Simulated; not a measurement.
# Polymorphs of ScTa₂

Method: DFT PBE, scalar-relativistic, plane waves, PAW. Settings: cutoff 420 eV, Γ-centred meshes spaced at most about 0.3 Å⁻¹, and about 0.25 Å⁻¹ or finer for metals (2π included), Gaussian smearing. No spin polarisation.

Formation energies are uncorrected and refer to the elements' standard structures at the same level.

All energies are static (0 K, no zero-point motion). The comparison covers the computed candidates alone. These runs have no spin–orbit coupling, which can matter for Ta.

Invented guesses were relaxed alike, and ends that match in structure were merged. ΔE counts from the first row. Coordination counts all near atoms (those within 1.25 times the shortest distance at each site; a plus sign parts nearer from farther groups; a slash parts the counts of unlike sites). The ends were matched against large subsets of the Crystallography Open Database and the Materials Project, so a missing match doesn't prove that a structure is unreported.

| # | reached from | type and space group | atoms | Å³/atom | coordination | ΔE (meV/atom) | gap on mesh (eV) | in databases |
| --- | --- | --- | --- | --- | --- | --- | --- | --- |
| 1 | ScB2 type (P6/mmm) | P6/mmm (No. 191) | 3 | 19.9 | Sc 14, Ta 11 | 0 | 0.00 | no match |
| 2 | Sm2In type (P6_3/mmc) | Ni2In, P6_3/mmc (No. 194) | 6 | 19.4 | Sc 11, Ta 11/14 | 146 | 0.00 | no match |
| 3 | Ca2Sn type (Fm-3m) | fluorite, Fm-3m (No. 225) | 3 | 22.2 | Sc 8, Ta 4+6 | 1288 | 0.00 | no match |
| 4 | random cell | P4/mmm (No. 123) | 3 | 24.5 | Sc 4, Ta 2/6 | 1339 | 0.00 | no match |

The lowest: Space group P6/mmm (No. 191), hexagonal, a = 4.855 Å, c = 2.926 Å. Around Sc lie 2 Sc at 2.93 Å and 12 Ta at 3.16 Å; Ta is surrounded by 5 Ta at 2.80–2.93 Å and 6 Sc at 3.16 Å. Its energy over the elements is +0.17 eV/atom. The separate elements lie lower, so it is unstable against them. An observed structure of this formula, if there is one, may be missing.

```
Sc Ta
1.0
     4.85533    0.00000    0.00000
    -2.42766    4.20484    0.00000
     0.00000    0.00000    2.92587
Sc Ta
1 2
Direct
  0.00000 0.00000 0.00000
  0.66667 0.33333 0.50000
  0.33333 0.66667 0.50000
```

The second: Space group P6_3/mmc (No. 194), hexagonal, a = 4.838 Å, c = 5.737 Å. Sc is surrounded by 5 Ta at 2.79–2.87 Å and 6 Ta at 3.14 Å; around Ta on a site of symmetry -3m lie 2 Ta at 2.87 Å, 6 Sc at 3.14 Å and 6 Ta at 3.14 Å; Ta on a site of symmetry -6m2 has 5 Sc at 2.79–2.87 Å and 6 Ta at 3.14 Å. Counting all near atoms, the first has Sc 14, Ta 11 and the second has Sc 11, Ta 11/14. Shaken at random and relaxed again, row 1 came back. Cells without such a test can be saddle points. Some structure types and database cells were kept out of the candidates from the start, so a known form may be missing.
